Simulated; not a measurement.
**Equation of state of beryllium, bcc**

Method: DFT, revPBE, plane waves (420 eV) with PAW, scalar-relativistic. The PAW files were generated under PBE, with cores re-solved for the functional.

The cell is scaled uniformly from the relaxed one, with fractional coordinates and shape fixed. Energies are extrapolated to zero smearing, pressures are those at the given smearing. Magnetic state: spin not included.

```csv
V (Å³/atom),E − E₀ (meV/atom),P (GPa)
7.042,50.0,18.64
7.362,20.5,11.24
7.682,4.6,5.06
8.002,0.0,-0.10
8.322,4.9,-4.42
8.642,17.8,-8.01
8.962,37.2,-10.99
```

(1) Fit a third-order Birch-Murnaghan equation.

## Answers

(1) V₀ = 7.99 Å³/atom, B₀ = 119 GPa, B₀′ = 3.5.

Run times: 7 timed runs behind this (revPBE equation of state) took 0.61 to 0.94 s of wall time each (median 0.7 s), on 2 threads of Arm Neoverse V1. The hosts were shared, and the program was a development build.
